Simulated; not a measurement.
Input (lattice in Å, positions in fractions of it; a bare `kind: paw` takes the build's default datasets)
```yaml
crystal:
  lattice:
    - [-0.168487, 0.000504, 8.075671]
    - [5.100118, -0.019544, -0.104429]
    - [-2.566985, 4.359847, 0.052485]
  atoms:
    - { symbol: Gd, position: [0.80541, 0.810869, 0.065021], spin: 7.0 }
    - { symbol: Cu, position: [0.052744, 0.364359, 0.586211] }
    - { symbol: Cu, position: [0.801486, 0.520493, 0.419668] }
    - { symbol: Cu, position: [0.0485, 0.863986, 0.567492] }
    - { symbol: Cu, position: [0.803175, 0.178421, 0.724953] }
    - { symbol: Cu, position: [0.058356, 0.329641, 0.061233] }
    - { symbol: Gd, position: [0.310611, 0.845573, 0.064575], spin: 7.0 }
    - { symbol: Cu, position: [0.54814, 0.33379, 0.570448] }
    - { symbol: Cu, position: [0.309418, 0.530635, 0.412631] }
    - { symbol: Cu, position: [0.549244, 0.81662, 0.550046] }
    - { symbol: Cu, position: [0.305154, 0.173283, 0.736619] }
    - { symbol: Cu, position: [0.54507, 0.321143, 0.051801] }
kpoints:
  mp_grid: { grid: [1, 3, 3] }
hamiltonian:
  xc: r2scan
  pseudopotentials: { kind: paw }
scf:
  occupations: { method: fermi_dirac, width: 0.15 }
  lower_state_search: "off"
output:
  forces: true
  stress: true
magnetization:
  spin_polarized: true
```

The calculation used an electronic-structure code, r²SCAN, plane waves, PAW datasets (generated soft set 1).

Question: Does this run converge?

Answer: No. No converged result was reached. The program reported: did not converge after 100 iterations: dr2 = 2.23e-5 (threshold 1.00e-7).
